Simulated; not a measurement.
Theory: DFT PBE, scalar-relativistic, plane waves, PAW. Settings: cutoff 420 eV, Γ-centred meshes spaced at most about 0.3 Å⁻¹, and about 0.25 Å⁻¹ or finer for metals (2π included), Gaussian smearing. No spin polarisation.

All energies are static (0 K, no zero-point motion).

Two forms of TaBr3F2 were relaxed alike.

1.

```yaml
crystal:
  lattice:
    - [4.66187, 2.69153, 2.08507]
    - [-4.66187, 2.69153, 2.08507]
    - [0.00000, -5.38307, 2.08507]
  atoms:
    - { symbol: Ta, position: [0.50000, 0.50000, 0.50000] }
    - { symbol: Br, position: [0.00000, 0.50000, 0.50000] }
    - { symbol: Br, position: [0.50000, 0.50000, 0.00000] }
    - { symbol: Br, position: [0.50000, 0.00000, 0.50000] }
    - { symbol: F, position: [0.20167, 0.20167, 0.20167] }
    - { symbol: F, position: [0.79834, 0.79834, 0.79834] }
```

2.

```yaml
crystal:
  lattice:
    - [3.71486, 0.00000, 0.00000]
    - [-1.85743, 3.21716, 0.00000]
    - [0.00000, 0.00000, 10.09304]
  atoms:
    - { symbol: Ta, position: [0.00000, 0.00000, 0.00000] }
    - { symbol: Br, position: [0.00000, 0.00000, 0.50000] }
    - { symbol: Br, position: [0.66667, 0.33333, 0.22578] }
    - { symbol: Br, position: [0.33333, 0.66667, 0.77422] }
    - { symbol: F, position: [0.33333, 0.66667, 0.04628] }
    - { symbol: F, position: [0.66667, 0.33333, 0.95372] }
```

Question: Which would you expect to be lower, and how large is the difference?

Answer: Cell 1 is lower, by 296 meV/atom. Cell 1 has space group R-3m (No. 166), 26.2 Å³/atom and no gap on its mesh; cell 2 has space group P-3m1 (No. 164), 20.1 Å³/atom and no gap. Counting Br or F atoms around Ta (for each partner element, those within 1.25 times its shortest distance or 1.15 times the sum of covalent radii, where it is the nearest in units of that sum or under 1.3; a plus sign parts groups by distance over the sum of covalent radii), cell 1 has Ta 2+6 and cell 2 has Ta 12. Both come from invented guesses.

No dispersion correction is applied, so the spacing and binding between layers, chains or molecules are poorly described (P-3m1), and this can change margins and order among such cells. These runs have no spin–orbit coupling, which can matter for Ta. The zero gap of R-3m, P-3m1 may come from the functional, which often closes small gaps. Cells relaxed within their symmetry can be saddle points.
